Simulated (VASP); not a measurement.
# Os (Fd-3m) in VASP: a series of runs, part 2 of 2

VASP 6.6.1.

**3. Relaxation of cell and atoms, r2SCAN**

This run uses another cell than the first one, of 16.14 Å³/atom, 0.769 times its volume.

File POSCAR:

```
Os
1.0
    0.0000000000      2.5271650258      2.5271650258
    2.5271650258      0.0000000000      2.5271650258
    2.5271650258      2.5271650258      0.0000000000
Os
2
Direct
    0.5000000000      0.5000000000      0.5000000000
    0.7500000000      0.7500000000      0.7500000000
```

File INCAR.step1:

```
SYSTEM = Os
PREC     = Accurate       ! precision mode
ENCUT    = 600            ! plane-wave cutoff, eV
ISMEAR   = 0              ! smearing method
SIGMA    = 0.1            ! smearing width, eV
LREAL    = .False.        ! projectors in reciprocal space
LASPH    = .True.         ! aspherical terms in the spheres
NELM     = 100            ! most SCF steps
GGA      = PE             ! functional
ALGO     = Normal         ! electronic algorithm
EDIFF    = 1E-4           ! SCF threshold, eV
LWAVE    = .True.         ! write WAVECAR
LCHARG   = .False.        ! write CHGCAR
```

File INCAR.step2:

```
SYSTEM = Os
PREC     = Accurate       ! precision mode
ENCUT    = 600            ! plane-wave cutoff, eV
EDIFF    = 1E-6           ! SCF threshold, eV
ISMEAR   = 0              ! smearing method
SIGMA    = 0.1            ! smearing width, eV
LREAL    = .False.        ! projectors in reciprocal space
LASPH    = .True.         ! aspherical terms in the spheres
NELM     = 100            ! most SCF steps
ALGO     = Normal         ! electronic algorithm
ISIF     = 3              ! what is computed and relaxed
LWAVE    = .False.        ! write WAVECAR
LCHARG   = .False.        ! write CHGCAR
METAGGA  = R2SCAN         ! meta-GGA
LMIXTAU  = .True.       
IBRION   = 2              ! ionic algorithm
NSW      = 90             ! ionic steps
EDIFFG   = -0.04          ! ionic threshold
ISTART   = 1
```

File KPOINTS:

```
regular mesh
0
Gamma
  6 6 6
  0 0 0
```

Potentials or basis: VASP PAW PBE potentials, release 64 (Os).

Command:

```sh
$ cat potpaw_PBE.64/Os/POTCAR > POTCAR
$ cp INCAR.step1 INCAR
$ mpirun -np 1 vasp_std > vasp.out
$ cp INCAR.step2 INCAR
$ mpirun -np 1 vasp_std > vasp.out
```

OUTCAR:

```text
SYSTEM = Os
   PREC = Accurate
   ENCUT = 600
   EDIFF = 1E-6
   ISMEAR = 0
   LREAL = .False.
   LASPH = .True.
   NELM = 100
   ISIF = 3
   METAGGA = R2SCAN
   IBRION = 2
   NSW = 90
   EDIFFG = -0.04
   ISTART = 1

 ion  position               nearest neighbor table
   1  0.500  0.500  0.500-   2 2.19   2 2.19   2 2.19   2 2.19
   2  0.750  0.750  0.750-   1 2.19   1 2.19   1 2.19   1 2.19

  LATTYP: Found a face centered cubic cell.
 ALAT       =     5.0543300516

  Lattice vectors:

 A1 = (   0.0000000000,   2.5271650258,   2.5271650258)
 A2 = (   2.5271650258,   0.0000000000,   2.5271650258)
 A3 = (   2.5271650258,   2.5271650258,   0.0000000000)

Analysis of symmetry for initial positions (statically):
=====================================================================
 Subroutine PRICEL returns:
 Original cell was already a primitive cell.

 Routine SETGRP: Setting up the symmetry group for a
 face centered cubic supercell.

 Subroutine GETGRP returns: Found 48 space group operations
 (whereof 24 operations were pure point group operations)
 out of a pool of 48 trial point group operations.

The static configuration has the point symmetry T_d .
 The point group associated with its full space group is O_h .

Analysis of symmetry for dynamics (positions and initial velocities):
=====================================================================
 Subroutine PRICEL returns:
 Original cell was already a primitive cell.

 Routine SETGRP: Setting up the symmetry group for a
 face centered cubic supercell.

 Subroutine GETGRP returns: Found 48 space group operations
 (whereof 24 operations were pure point group operations)
 out of a pool of 48 trial point group operations.

The dynamic configuration has the point symmetry T_d .
 The point group associated with its full space group is O_h .

 Subroutine INISYM returns: Found 48 space group operations
 (whereof 24 operations are pure point group operations),
 and found     1 'primitive' translations

----------------------------------------------------------------------------------------

                                     Primitive cell

  volume of cell :      32.2798

  direct lattice vectors                    reciprocal lattice vectors
     0.000000000  2.527165026  2.527165026    -0.197850158  0.197850158  0.197850158
     2.527165026  0.000000000  2.527165026     0.197850158 -0.197850158  0.197850158
     2.527165026  2.527165026  0.000000000     0.197850158  0.197850158 -0.197850158

  length of vectors
     3.573951054  3.573951054  3.573951054     0.342686526  0.342686526  0.342686526

  position of ions in fractional coordinates (direct lattice)
     0.500000000  0.500000000  0.500000000
     0.750000000  0.750000000  0.750000000

  ion indices of the primitive-cell ions
   primitive index   ion index
                 1           1
                 2           2

----------------------------------------------------------------------------------------

 KPOINTS: regular mesh

Automatic generation of k-mesh.
 Grid dimensions read from file:
 generate k-points for:    6    6    6

 Generating k-lattice:

  Cartesian coordinates                     Fractional coordinates (reciprocal lattice)
    -0.032975026  0.032975026  0.032975026     0.166666667  0.000000000  0.000000000
     0.032975026 -0.032975026  0.032975026     0.000000000  0.166666667  0.000000000
     0.032975026  0.032975026 -0.032975026     0.000000000  0.000000000  0.166666667

  Length of vectors
     0.057114421  0.057114421  0.057114421

  Shift w.r.t. Gamma in fractional coordinates (k-lattice)
     0.000000000  0.000000000  0.000000000

 Subroutine IBZKPT returns following result:
 ===========================================

 Found     16 irreducible k-points:

 Following reciprocal coordinates:
            Coordinates               Weight
  0.000000  0.000000  0.000000      1.000000
  0.166667  0.000000  0.000000      8.000000
  0.333333  0.000000  0.000000      8.000000
  0.500000  0.000000  0.000000      4.000000
  0.166667  0.166667  0.000000      6.000000
  0.333333  0.166667  0.000000     24.000000
[... 8 lines left out ...]
 -0.333333  0.333333  0.166667     24.000000
 -0.333333  0.500000  0.166667     12.000000
   k-points           NKPTS =     16   k-points in BZ     NKDIM =     16   number of bands    NBANDS=     12
   number of dos      NEDOS =    301   number of ions     NIONS =      2
   total plane-waves  NPLWV =  27000
   dimension x,y,z NGX =    30 NGY =   30 NGZ =   30
   dimension x,y,z NGXF=    60 NGYF=   60 NGZF=   60
   ions per type =               2
   NGX,Y,Z   is equivalent  to a cutoff of  13.95, 13.95, 13.95 a.u.
   NGXF,Y,Z  is equivalent  to a cutoff of  27.91, 27.91, 27.91 a.u.
 SYSTEM =  Os
   PREC   = accura    normal or accurate (medium, high low for compatibility)
   ISTART =      1    job   : 0-new  1-cont  2-samecut
   ICHARG =      0    charge: 1-file 2-atom 10-const
   ISPIN  =      1    spin polarized calculation?
   LNONCOLLINEAR =      F non collinear calculations
   LSORBIT =      F    spin-orbit coupling
   LASPH  =      T    aspherical Exc in radial PAW
   ENCUT  =  600.0 eV  44.10 Ry    6.64 a.u.   7.14  7.14  7.14*2*pi/ulx,y,z
   NELM   =    100;   NELMIN=  2; NELMDL=  0     # of ELM steps
   EDIFF  = 0.1E-05   stopping-criterion for ELM
   LREAL  =      F    real-space projection
   EDIFFG = -.4E-01   stopping-criterion for IOM
   NSW    =     90    number of steps for IOM
   IBRION =      2    ionic relax: 0-MD 1-quasi-New 2-CG
   NFREE  =      1    steps in history (QN), initial steepest desc. (CG)
   ISIF   =      3    stress and relaxation
   ISYM   =      2    0-nonsym 1-usesym 2-fastsym
   POTIM  = 0.5000    time-step for ionic-motion
   TEBEG  =    0.0;   TEEND  =   0.0 temperature during run
   PSTRESS=    0.0 pullay stress
   NELECT =      16.0000    total number of electrons
   NUPDOWN=      -1.0000    fix difference up-down
   EMIN   =  10.00;   EMAX   =-10.00  energy-range for DOS
   EFERMI =   0.00;   METHOD = LEGACY
   ISMEAR =     0;   SIGMA  =   0.10  broadening in eV -4-tet -1-fermi 0-gaus
   EFERMI_NEDOS =   21; number of points for ismear=-14 and -15
   IALGO  =     38    algorithm
   IMIX   =      4    mixing-type and parameters
     AMIX     =   0.40;   BMIX     =  1.00
     AMIX_MAG =   1.60;   BMIX_MAG =  1.00
  volume/ion in A,a.u.               =      16.14       108.92
  Fermi-wavevector in a.u.,A,eV,Ry     =   1.295601  2.448331 22.838489  1.678582
  Thomas-Fermi vector in A             =   2.427110
   LORBIT       =      0    0 simple, 1 ext, 2 COOP (PROOUT), +10 PAW based schemes
   METAGGA = R2SCAN    functional components
   LHFCALC =     F    Hartree Fock is set to
   AEXX    =    0.0000 exact exchange contribution
   IVDW    =     0    specifies the selected vdW correction
   LEPSILON=     F    determine dielectric tensor
   LRPA    =     F    only Hartree local field effects (RPA)
 conjugate gradient relaxation of ions
 non-spin polarized calculation
 Gauss-broadening in eV      SIGMA  =   0.10
  energy-cutoff  :      600.00
  volume of cell :       32.28
 maximum number of plane-waves:      1090
 NGX is ok and might be reduce to    30
   NGX = 15   NGY = 15   NGZ = 15

--------------------------------------- Ionic step        1  -------------------------------------------

 number of electron      16.0000000 magnetization

 Free energy of the ion-electron system (eV)
  ---------------------------------------------------
  ext. energy  EPLUGINS =         0.00000000
  ---------------------------------------------------
  free energy    TOTEN  =      -101.19585563 eV

  energy without entropy =     -101.18838979  energy(sigma->0) =     -101.19212271

------------------------ aborting loop because EDIFF is reached ----------------------------------------

  FORCE on cell =-STRESS in cart. coord.  units (eV):
  Direction    XX          YY          ZZ          XY          YZ          ZX
  --------------------------------------------------------------------------------------
  -------------------------------------------------------------------------------------
  Total       19.8497660     19.8497660     19.8497660     -0.0000000     -0.0000000      0.0000000
  in kB      985.2244263    985.2244263    985.2244263     -0.0000000     -0.0000000      0.0000000
  external PRESSURE =     985.2244263 kB  Pullay stress =       0.0000000 kB
[... 942 lines left out ...]
  energy  without entropy=     -103.5148296605  energy(sigma->0) =     -103.52003409

--------------------------------------- Ionic step        7  -------------------------------------------

 number of electron      16.0000000 magnetization

 Free energy of the ion-electron system (eV)
  ---------------------------------------------------
  ext. energy  EPLUGINS =         0.00000000
  ---------------------------------------------------
  free energy    TOTEN  =      -103.52623476 eV

  energy without entropy =     -103.51579262  energy(sigma->0) =     -103.52101369

 E-fermi :   4.5225     XC(G=0): -12.1901

 val. band max:        4.3231199328   @ k =   0.5000   0.3333   0.1667
 cond. band min:       4.5709108175   @ k =   0.5000   0.1667   0.0000
 fundamental gap:      0.2477908847
 Fermi energy:         4.5224840975

 k-point     1 :       0.0000    0.0000    0.0000
  band No.  band energies     occupation
      1      -3.4915      2.00000
      2      -0.0349      2.00000
      3      -0.0349      2.00000
      4       0.6353      2.00000
      5       0.6353      2.00000
      6       0.6353      2.00000
      7       3.9358      2.00000
      8       3.9358      2.00000
      9       3.9358      2.00000
     10       7.2296      0.00000
     11       7.2296      0.00000
     12      16.6330      0.00000
[... 252 lines left out ...]
  FREE ENERGIE OF THE ION-ELECTRON SYSTEM (eV)
  ---------------------------------------------------
  free  energy   TOTEN  =      -103.5262347641 eV

  energy  without entropy=     -103.5157926165  energy(sigma->0) =     -103.52101369

 reached required accuracy - stopping structural energy minimisation
```

Run time: 3.9 min. Hardware: 1 thread of Intel Xeon 6975P-C (Granite Rapids), shared host; peak memory 0.19 GiB.

Results:

```yaml
Free_energy: -103.5262 eV
Relaxed_volume: 20.89 Å³/atom
Relaxed_cell: a = 3.895 Å, b = 3.895 Å, c = 3.895 Å, α = 60.00°, β = 60.00°, γ = 60.00°
Space_group_after_relaxing_to_0.05_Å: Fd-3m (No. 227)
Energy_gained_by_relaxing: 1165.2 meV/atom
Ionic_steps: 7
Pressure_after_relaxing: 0.0 GPa
Band_gap_on_the_k_mesh: none (metal or under the smearing width)
```

Step by step:
| step | energy change (eV) | largest force (eV/Å) | pressure (GPa) | volume (Å³) |
| --- | --- | --- | --- | --- |
| 1 | 0.0000 | 0.0000 | 98.52 | 32.28 |
| 2 | 8.2407 | 0.0000 | -20.19 | 104.39 |
| 3 | 2.3059 | 0.0000 | -33.23 | 68.96 |
| 4 | -1.3069 | 0.0000 | -28.11 | 51.35 |
| 5 | -2.3224 | 0.0000 | 3.80 | 41.08 |
| 6 | -2.3294 | 0.0000 | -1.28 | 42.02 |
| 7 | -2.3304 | 0.0000 | -0.01 | 41.77 |

Final structure:
```xyz
2
Lattice="0.0000 2.7540 2.7540 2.7540 0.0000 2.7540 2.7540 2.7540 0.0000" Properties=species:S:1:pos:R:3 pbc="T T T"
Os    2.7540    2.7540    2.7540
Os    4.1310    4.1310    4.1310
```

Levels at points of the mesh, in eV from the Fermi level:
```tsv
k point	band 5	band 6	band 7	band 8	band 9	band 10	band 11	band 12
(0.00, 0.00, 0.00)	-3.89	-3.89	-0.59	-0.59	-0.59	2.71	2.71	12.11
(0.50, 0.00, 0.00)	-4.13	-4.13	-1.58	0.35	0.35	1.97	1.97	3.11
(0.50, 0.50, 0.00)	-3.03	-3.03	-1.43	-1.43	2.37	2.37	3.66	3.66
```

Caveat: the volume moved by over 15 % at a fixed basis, so the end points are rough; the PAW data sets were made with another functional, which shifts forces and pressure a little.

**4. Single point, r2SCAN**

This run uses another cell than the first one, of 16.14 Å³/atom, 0.769 times its volume.

POSCAR is that of step 3.

File INCAR.step1:

```
ALGO = Normal
EDIFF = 1E-4
ENCUT = 520
GGA = PE
ISMEAR = 0
LASPH = T
LCHARG = F
LREAL = F
LWAVE = T
NBANDS = 15
NELM = 100
PREC = Accurate
SIGMA = 0.1
```

File INCAR.step2:

```
ALGO = Normal
EDIFF = 1E-7
ENCUT = 520
ISIF = 2
ISMEAR = 0
ISTART = 1
LASPH = T
LCHARG = F
LMIXTAU = T
LREAL = F
LWAVE = F
METAGGA = R2SCAN
NBANDS = 15
NELM = 100
PREC = Accurate
SIGMA = 0.1
```

File KPOINTS:

```
k-points
0
Gamma
  6 6 6
```

Command:

```sh
$ cat potpaw_PBE.64/Os/POTCAR > POTCAR
$ cp INCAR.step1 INCAR
$ mpirun -np 1 vasp_std > vasp.out
$ cp INCAR.step2 INCAR
$ mpirun -np 1 vasp_std > vasp.out
```

It took 28 s on 1 thread of Intel Xeon 6975P-C (Granite Rapids), shared host; peak memory 0.16 GiB.

Results (log left out):

| Quantity | Value |
| --- | --- |
| Free energy | -101.1979 eV |
| Pressure | 98.5 GPa |
| Band gap on the k mesh | none (metal or under the smearing width) |

Levels at points of the mesh, in eV from the Fermi level:
```tsv
k point	band 6	band 7	band 8	band 9	band 10	band 11
(0.00, 0.00, 0.00)	-4.91	-0.72	-0.72	-0.72	4.16	4.16
(0.50, 0.00, 0.00)	-5.47	-1.84	0.79	0.79	2.92	2.92
(0.50, 0.50, 0.00)	-3.08	-2.10	-2.10	3.40	3.40	4.87
```

Caveat: the pressure on the cell as given is tens of GPa; the PAW data sets were made with another functional, which shifts forces and pressure a little.

**5. Summary**

| task | cell | cutoff (eV) | gap on the mesh (eV) | pressure (GPa) |
| --- | --- | --- | --- | --- |
| single point | Fd-3m, 20.99 Å³/atom | 520 | none | -1.1 |
| relaxation of cell and atoms | relaxed | 600 | none | 0.0 |
| single point | Fd-3m, 16.14 Å³/atom | 520 | none | 98.5 |

Alike in all rows: level r2SCAN; potentials or basis VASP PAW PBE potentials, release 64 (Os); no spin polarisation; k mesh 6 × 6 × 6; smearing gaussian 0.1 eV.

Caveats: the PAW data sets were made with another functional, which shifts forces and pressure a little; the volume moved by over 15 % at a fixed basis, so the end points are rough (some runs); the pressure on the cell as given is tens of GPa (some runs).

Absolute energies hang on the potentials; compare differences alone.
